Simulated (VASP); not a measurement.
AlGaP2:

```
Al Ga P
1.0
     1.93255    1.11576    6.45397
    -1.93255    1.11576    6.45397
     0.00000   -2.23151    6.45397
Al Ga P
1 1 2
Direct
  0.99972 0.99972 0.99972
  0.49945 0.49945 0.49945
  0.37541 0.37541 0.37541
  0.87542 0.87542 0.87542
```

The cell was built by a generator and needn't be a form met in nature.

The cell isn't the ideal one: uniaxial_z strain +2.3%.

Base run:

| Quantity | Value |
| --- | --- |
| Program | VASP 6.6.1 |
| Functional | r2SCAN |
| Potentials or basis | VASP PAW PBE potentials, release 64 (Al, Ga_d, P) |
| Cutoff | 520 eV |
| k mesh | 8 × 8 × 8 |
| Occupations | gaussian, width 0.01 eV |
| Spin | no spin polarisation |

Its results: band gap on the k mesh 1.78 eV, indirect (least direct gap 2.23 eV); pressure -2.0 GPa; largest force 0.023 eV/Å.

Problem. The run is repeated on the same cell with these changes: functional from r2SCAN to PBE; occupations from gaussian, width 0.01 eV to fermi-dirac, width 0.02 eV. What comes out?

Solution. Band gap on the k mesh 1.48 eV, indirect (least direct gap 1.79 eV); pressure 0.0 GPa; largest force 0.077 eV/Å.

Caveats: the PAW data sets were made with another functional, which shifts forces and pressure a little (some runs).

A k mesh can miss the band edges.

Wall time of the runs with 4 atoms in the input: PBE single point, 3.7 min; r2SCAN single point, 16 min. They ran on one MPI rank of AMD EPYC 9R14 (Zen 4). Launch command: `mpirun -np 1 vasp_std > vasp.out`. This isn't a like-for-like benchmark. The hosts were shared with other jobs.
